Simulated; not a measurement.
# Charge transition levels of Cd started on a Ti site in cubic perovskite SrTiO3

Supercell of 40 atoms (a = 7.783 Å, b = 7.783 Å, c = 7.783 Å, α = 90.00°, β = 90.00°, γ = 90.00°), the single k point (¼, ¼, ¼) without its symmetry partners, the program with PAW and plane waves, without spin–orbit coupling. Each charge state was relaxed with PBEsol; other functionals are single points on PBEsol atoms; where several starts ran, each row takes the lowest. The valence top and gap of the host come from its small cell on a dense mesh, with the band extrema sought between the mesh points, lined up by the mean potential. Energies hold the monopole and alignment terms (assumed dielectric constant 300) and put the Fermi level at the host's valence top.

PBEsol (host gap 1.85 eV):

| charge | energy less that of q = +1 (eV) | moment (μB) | nearest atoms to the placed atom or the middle of the vacant sites (Å) |
| --- | --- | --- | --- |
| +1* | 0.000 | 1.0 | O 2.07, O 2.07, O 2.08, O 2.08, O 2.10, O 2.10 |
| 0 | -0.127 | 2.0 | O 2.09, O 2.09, O 2.09, O 2.09, O 2.09, O 2.10 |
| −1 | 0.157 | 1.0 | O 2.11, O 2.11, O 2.11, O 2.14, O 2.14, O 2.14 |
| −2 | 0.524 | 0 (no spin) | O 2.14, O 2.15, O 2.15, O 2.15, O 2.16, O 2.17 |

(1) Where do the PBEsol transition levels lie? A level (q/q′) is [E(q′) − E(q)]/(q − q′).

r²SCAN (host gap 2.29 eV):

```csv
charge,energy less that of q = 0 (eV),moment (μB),nearest atoms to the placed atom or the middle of the vacant sites (Å)
0,0.000,2.0,"O 2.09, O 2.09, O 2.09, O 2.09, O 2.09, O 2.09"
−1,0.494,1.0,"O 2.11, O 2.11, O 2.11, O 2.14, O 2.14, O 2.14"
−2,0.990,0 (no spin),"O 2.14, O 2.15, O 2.15, O 2.15, O 2.16, O 2.17"
```

(2) Where do the r²SCAN transition levels lie? A level (q/q′) is [E(q′) − E(q)]/(q − q′).

* the charge sits partly or wholly in a band of the host, so this cell can't place a level with this state, and a match or miss with it says little.

A level within a few tenths of an eV of an edge may be shallow, or near the edge only because that functional's gap is too small. A cell of this size at one k point can't place a shallow carrier.

Semilocal functionals tend to spread a hole or an electron that a hybrid traps.

The ideal cubic host may itself distort around the defect, which enters these energies.

By PBEsol the host's top filled band at this k point lies 0.20 eV below the valence top and its lowest empty band 0.56 eV above the conduction edge. A charge in those bands shifts the levels by as much, and the point-charge term doesn't apply to it.

Two levels within 0.05 eV of each other coincide within the errors.

A level outside the gap means that one of its two charge states isn't stable for a Fermi level in the gap, in this cell.

Results:

(1) Among the charges computed, from the valence top: (+1/0) at -0.13 eV (with a starred state), below the gap; (0/−1) at 0.28 eV; (−1/−2) at 0.37 eV.

(2) Among the charges computed, from the valence top: (0/−1) at 0.49 eV; (−1/−2) at 0.50 eV.

Cd on the Ti site behaves as a double acceptor: both methods put (0/−1) and (−1/−2) low in the gap, so −2 is the lowest of the computed charges over most of it. Cd²⁺ supplies two electrons fewer than Ti⁴⁺, and because its 4d shell is full and deep, the missing electrons are probably holes in O 2p states around Cd. The moments of 2.0 μB for the neutral state and 1.0 μB for −1 fit two parallel holes, then one. The listed Cd–O distances lengthen as these holes are filled, which suggests that the acceptor states have some Cd–O antibonding character.

PBEsol leaves −1 a narrow window, whereas r²SCAN doesn't resolve one, so a stable singly charged acceptor isn't established. The small cost of adding the second electron suggests that screening and lattice relaxation offset most of the repulsion between the added electrons. The levels don't show whether Cd prefers this site to the Sr site, where it would be isovalent.

Wall times, where recorded: PBEsol single point (5 runs), 0.3 to 2.8 s each on 7 to 8 threads, plus one NVIDIA GB300 GPU for 3 of the runs; r2SCAN single point (8 runs), 0.6 to 35 s each on 7 to 8 threads, plus one NVIDIA GB200 or GB300 GPU for 4 of the runs; PBEsol relaxation (4 runs, 40 atoms), 9.1 to 51 s each on 7 to 8 threads, plus one NVIDIA GB200 GPU for 2 of the runs. They ran on 7 to 8 threads of Arm Neoverse V2 (where recorded), plus one NVIDIA GB200 or GB300 GPU for 9 of the runs. Launch command of the longest: `dft run in.yaml --threads 7 --pin off --max-ram 13300MiB --runs-dir r --events-out ev --progress --plain`. Each time covers all that its run computed. Some machines were shared, so the times are rough. The program was a development build.
